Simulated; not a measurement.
GaF:

```xyz
2
Lattice="0.0000 2.5770 2.5770 2.5770 0.0000 2.5770 2.5770 2.5770 0.0000" Properties=species:S:1:pos:R:3 pbc="T T T"
Ga    1.2885    1.2885    1.2885
F     0.0000    0.0000    0.0000
```

The cell was built by a generator and needn't be a form met in nature.

Base run:

```yaml
Program: an electronic-structure code
Functional: PBEsol
Potentials_or_basis: built-in PAW
Cutoff: "420 eV (not typed: the program's choice for these potentials)"
k_mesh: 7 × 7 × 7
Occupations: fermi-dirac, width 0.05 eV
Spin: spin-orbit coupling, no magnetisation
```

Its results: pressure 10.9 GPa.

Question: The run is repeated on the same cell with these changes: functional from PBEsol to LDA. What comes out?

Answer: Pressure 8.3 GPa.

LDA binds more tightly than PBEsol, so the same cell stands under less pressure.

Caveats: the PAW data sets come from PBE, with cores solved anew for the run's functional, which leaves a small shift of forces and pressure.

Wall time of the runs with 2 atoms in the input: LDA band structure with spin-orbit coupling, 6.1 s; PBEsol band structure with spin-orbit coupling, 8.6 s. They ran on 2 threads of Arm Neoverse V2. This isn't a like-for-like benchmark. The hosts were shared with other jobs. The program was a development build.
